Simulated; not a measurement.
CoSb₂S₂, a cell with a point defect

```
CELL_PARAMETERS angstrom
4.92166 0.05327 -0.04010
0.06397 5.84335 -0.10533
-0.02969 -0.06494 3.58383
ATOMIC_POSITIONS crystal
Co 0.30190 0.99803 0.02773
Sb 0.06839 0.39875 0.00429
Sb 0.96403 0.90023 0.53243
S 0.42862 0.62994 0.97882
S 0.54327 0.14048 0.50392
```

Single point with PBE, with U_eff = 3.31 eV on Co d (all-electron-ortho-atomic projectors), spin-orbit coupling. Cutoff 420 eV, PAW datasets, 4×3×5 (shifted by 0.5, 0.5, 0.5 steps) k mesh, fermi-dirac filling (width 0.1 eV).

Magnetic state (reached from a saved solution, and it need not be the lowest): Co1 along (0.98, 0.16, -0.15).

**Question.** Which atom feels the largest force, and which way?

**Answer.** The largest is on S4: 2.63 eV/Å, components (2.17, 1.50, -0.01). It makes 71° with the line to a nearest neighbour, Co1 at 2.23 Å.

**Question.** Give the Bader charges.

**Answer.** Bader charges in e: Co +0.19, Sb +0.59, S -0.68. In the mean Sb gives up most and S takes most.

**Question.** Is the cell too large or too small?

**Answer.** The pressure is 6.6 GPa (compression positive), so with the atoms held at these fractions the cell would first expand; the forces are large, so a full relaxation may end otherwise. The principal stresses 3.1, 4.8, 11.7 GPa differ, so its shape would change too.

**Question.** Metal or insulator?

**Answer.** It is a metal, with about 2.6 states/eV a cell as the mean within 0.25 eV of the Fermi level, mostly Sb p (38 %), S p (30 %) and Co d (23 %).

**Question.** How large are the moments?

**Answer.** Co1 0.93 μB of spin moment in Bader basins; net size 0.87 μB a cell.

Origin: a cell with a point defect, so it need not be a known compound. Caveats: another magnetic order, which this cell may not hold, can open a gap; the k mesh is coarse if the cell is a metal; atoms or cell far from equilibrium; the SCF threshold is loose for a stress.

Timing: the run behind this (5 atoms in its input) needed 2.2 min (wall time) on 2 threads (processor not recorded). The program was a development build.
